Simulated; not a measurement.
Here are 2 structures of PtS2, each relaxed with r2SCAN. All cells are spin-unpolarised, without nuclear motion, and some may be hypothetical.

- 1T monolayer: in-plane lattice: a = 3.538 Å, b = 3.538 Å, γ = 120.0°; thickness between the outer nuclei 2.48 Å. Pt is surrounded by 6 S at 2.39 Å; S is surrounded by 3 Pt at 2.39 Å.
- 2H monolayer: the sheet's in-plane cell has a = 3.440 Å, b = 3.440 Å (γ = 120.0°), and its outermost atoms lie 2.81 Å apart along the normal. Around Pt lie 6 S at 2.43 Å; around S lie 3 Pt at 2.43 Å.

Task: Which is lowest in energy with r2SCAN, and by how much?

Result: Among these cells the lowest with r2SCAN is 1T monolayer, 662 meV an atom below the next, 2H monolayer. Other structures, not computed here, could lie lower.

Task: Does the order change among the functionals that relaxed these cells?

Result: Not for the lowest cell. PBE agrees on the lowest cell. PBE: 1T monolayer 0, 2H monolayer 597 meV an atom.

Task: What gaps does r2SCAN give on these cells?

Result: 1T monolayer: 2.05 i (K–Γ (0.50) → Γ–M (0.47)); 2H monolayer: none (overlap 0.65) (eV; d direct, i indirect).

Task: What gaps does PBE give on these cells?

Result: 1T monolayer: 1.83 i (Γ–M (0.30) → Γ–M (0.50)); 2H monolayer: none (overlap 0.69) (eV; d direct, i indirect).

Spin-orbit coupling is left out, which matters wherever the heavy atoms make up the band edges.

Overlapping bands make a metal at that level, for which these meshes are coarse; small forces, stresses and energy differences are uncertain.

Where an edge lies off the special points, it is a point of the mesh or the k point where a search put PBE's edge or least direct gap, reused for the other functionals, whose own edges may lie a little apart.

Wall times with 3 atoms in the input, where recorded: PBE band structure, 4.8 s; r2SCAN single point, 9.5 s. They ran on 2 threads (processor not recorded). Launch command: `dft run input.yaml --threads 2 --pin off --max-ram 18432MiB --backend cpu --events-out ev --progress --plain --runs-dir out`. Each time covers all that its run computed. The program was a development build.
